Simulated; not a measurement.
Input and command of a plane-wave DFT calculation:

```yaml
crystal:
  lattice:
    - [2.5599065073, 1.4779627111, 2.868558338]
    - [-2.5599065073, 1.4779627111, 2.868558338]
    - [0.0, -2.9559254222, 2.868558338]
  atoms:
    - { symbol: Co, position: [0.5, 0.5, 0.5] }
    - { symbol: Co, position: [0.0, 0.0, 0.0] }
    - { symbol: C, position: [0.0524864465, 0.4475135535, 0.75] }
    - { symbol: C, position: [0.75, 0.0524864465, 0.4475135535] }
    - { symbol: C, position: [0.4475135535, 0.75, 0.0524864465] }
    - { symbol: C, position: [0.9475135535, 0.5524864465, 0.25] }
    - { symbol: C, position: [0.25, 0.9475135535, 0.5524864465] }
    - { symbol: C, position: [0.5524864465, 0.25, 0.9475135535] }
basis:
  ecutwfc: 420
kpoints:
  mp_grid: { grid: [12, 12, 12] }
hamiltonian:
  xc: pbe
scf:
  occupations: { method: gaussian, width: 0.1 }
output:
  forces: true
  stress: true
  eigenvalues: true
relax:
  adjacent_minimum: "off"
  f_tol: 0.01
  max_steps: 80
  cell: { stress_tol: 0.05 }
```

```bash
dft run input.yaml --threads 1 --pin off --max-ram 2560MiB --backend cpu --events-out ev --progress --plain --runs-dir out
```

Processor: Arm Neoverse V2, 1 thread, on a host shared with other jobs.

Q: How long does it run, and how much memory does it take?

A: About 3.3 min on 1 thread of Arm Neoverse V2 (shared host), peak memory 0.59 GiB. It solves 37 bands at 189 k points (the mesh reduced by the symmetry that the task leaves, which can be less than the crystal's) with about 1251 plane waves (on the last cell), in 57 SCF iterations over 9 ionic steps.
